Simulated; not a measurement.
## Two states of TlNi₂S₂

```
Ni S Tl
1.0
     3.94726    0.00000    0.00000
    -0.02839    3.83007    0.00000
     0.00000    0.00000   21.88394
Ni S Tl
2 2 1
Direct
  0.02108 0.55071 0.55437
  0.54598 0.03554 0.54692
  0.56717 0.56491 0.47977
  0.01895 0.08475 0.61159
  0.06989 0.09360 0.38841
```

Method: r2SCAN, with U_eff = 4.97 eV on Ni d (all-electron-ortho-atomic projectors), dipole correction along c with an applied field of 0.14 V/Å; PAW, plane waves to 500 eV, 5×5×1 (shifted by 0, 0.5, 0 steps) mesh, fermi-dirac occupations (width 0.1 eV), atoms fixed.

State A: Ni1 up, Ni2 down (collinear spin). State B: Ni1 up, Ni2 up (collinear spin).

Q: Compare the two self-consistent states.

A: State B is lower by 5.9 meV an atom at zero smearing; in free energy at this smearing B lies -4.5 meV an atom from A. So small a gap isn't resolved on this mesh where a state is a metal.

```
state  free energy (meV/atom)  largest moment in a small sphere (μB)  net moment (μB/cell)  gap on mesh (eV)  pressure (GPa)  largest force (eV/Å)
    A                     4.5                                   1.69                  0.75             metal            -0.7                  1.13
    B                     0.0                                   1.67                  3.05             metal            -0.8                  1.02
```

Origin: a slab in vacuum, so it need not be a known compound. Caveats: the exchange-correlation potential is rough where the density is thin; another magnetic order, which this cell may not hold, can open a gap; the k mesh is coarse if the cell is a metal; stress is the mean over slab and vacuum.

Of two timed runs behind this (inputs of 5 atoms), the shorter needed 4.8 min of wall time and the longer 5.1 min, on one thread (processor not recorded). The program was a development build.
